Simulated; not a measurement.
An ordered 8-atom cell of Cd₄TeO₃ on the zincblende lattice (P-43m) was put through the program (plane waves). Cell and atoms come from a relaxation with r2SCAN.

Structure:
```cif
data_structure
_symmetry_space_group_name_H-M 'P 1'
_symmetry_Int_Tables_number 1
_cell_length_a 5.4150
_cell_length_b 5.4150
_cell_length_c 5.4150
_cell_angle_alpha 90.000
_cell_angle_beta 90.000
_cell_angle_gamma 90.000
_cell_volume 158.78
loop_
_atom_site_label
_atom_site_type_symbol
_atom_site_fract_x
_atom_site_fract_y
_atom_site_fract_z
_atom_site_occupancy
O1 O 0.50000 0.00000 0.00000 1
Cd1 Cd 0.21318 0.78682 0.78682 1
O2 O 0.00000 0.50000 0.00000 1
Cd2 Cd 0.78682 0.21318 0.78682 1
O3 O 0.00000 0.00000 0.50000 1
Cd3 Cd 0.78682 0.78682 0.21318 1
Te1 Te 0.50000 0.50000 0.50000 1
Cd4 Cd 0.21318 0.21318 0.21318 1
```

The output, standing remarks left out:
```
scf.n_extra_bands = 6 over 57 filled bands (N_el = 114.0): the run solves 63 bands
Pseudopotential: O, paw, valence charge 6, recommended cutoff 420 eV
Pseudopotential: Cd, paw, valence charge 20, recommended cutoff 420 eV
Pseudopotential: Te, paw, valence charge 16, recommended cutoff 420 eV
Crystal: 8 atoms, lattice volume = 158.780 Å³
Basis set: ecut = 420 eV, 3071 PW (Γ)
Symmetry: 24 space group operations
Space group: P-43m (ITA 215)
k-points: 20 of 216 (time reversal used)
preconditioner: auto → Resta (q_TF=auto, 2.582 Å⁻¹)  ε∞=6.5  [σ=0.020 eV  ℏωp=25.0 eV]
NSCF: frozen V_eff on 62 k-points
Free energy (F): -41698.352900 eV
Internal energy: -41698.352418 eV  (E = F + TS)
E sigma→0 (E₀):  -41698.352659 eV
Entropy (-TS):   -0.000482 eV (-0.060 meV/atom)
Fermi energy:    8.989488 eV
--- Per-component energies (eV) ---
  E_band       = -2098.089931
  E_kinetic    = 2720.567413
  E_local      = -16234.551005
  E_nonlocal   = -27.522570
  E_hartree    = 7682.608636
  E_xc         = -1050.689376
  E_vxc        = -1270.555289
  E_paw        = -21471.663775
  E_vpaw       = -2651.238285
  E_ewald      = -13317.108635
  E_smearing   = -0.000482
--- Forces (eV/Å), atoms counted from 1 ---
  atom   1  O       0.00000      0.00000      0.00000
  atom   2  Cd      0.03873    -0.03873    -0.03873
  atom   3  O       0.00000      0.00000      0.00000
  atom   4  Cd    -0.03873      0.03873    -0.03873
  atom   5  O       0.00000      0.00000      0.00000
  atom   6  Cd    -0.03873    -0.03873      0.03873
  atom   7  Te      0.00000      0.00000      0.00000
  atom   8  Cd      0.03873      0.03873      0.03873
--- Stress (GPa, compression-positive) ---
        2.748568       0.000000       0.000000
        0.000000       2.748568       0.000000
        0.000000       0.000000       2.748568
  P = ⅓ Tr σ = 2.7486 GPa (27.486 kbar)
--- Band table (eV; the first three rows and the last of 20) ---
  k-point 0: bands = […, 7.1974, 7.1974, 7.1974, 7.9284, 8.9721, 8.9721, 8.9721, 12.8344, 12.8344, 13.0992, …]
  k-point 1: bands = […, 6.9286, 7.2404, 7.2404, 7.9239, 8.8865, 8.8865, 9.1398, 12.7492, 13.0829, 13.5298, …]
  k-point 2: bands = […, 6.7322, 7.4004, 7.4004, 7.4961, 8.6871, 8.6871, 9.7977, 12.2116, 13.7053, 14.3694, …]
  k-point 19: bands = […, 7.8466, 7.8466, 7.8466, 8.8024, 8.8024, 8.8024, 11.2497, 11.2497, 11.2497, 12.3769, …]
```

Task: Reconstruct the input, leaving the band path aside.

Result:
```yaml
crystal:
  # lattice and atoms as above
kpoints:
  mp_grid: { grid: [6, 6, 6] }
hamiltonian:
  xc: pbe
scf:
  occupations: { method: fermi_dirac, width: 0.02 }
  n_extra_bands: 6
output:
  forces: true
  stress: true
  eigenvalues: true
```
The compression on the r2SCAN cell fits PBE, which tends to larger cells. A single point prints forces and stress when the output block asks for them. Close relatives of this functional can't be ruled out from these lines alone. Keys that only write grids to files are left aside. Keys that aren't typed take their defaults; thresholds and the kind of smearing can't be read off these lines.

PBE gives a gap of zero: filled and empty bands touch at Γ.

Command: `dft run input.yaml --threads 2 --pin off --max-ram 29491MiB --backend cpu --events-out ev --progress --plain --runs-dir out`. Wall time 20 s on 2 threads of AMD EPYC 7R13 Processor (Zen 3), on a shared host; peak host memory 0.83 GiB.

The cell comes from a prototype generator: it can be a known phase or a hypothetical one. Spin polarisation is off.

Spin-orbit coupling is left out, which matters wherever the heavy atoms make up the band edges.
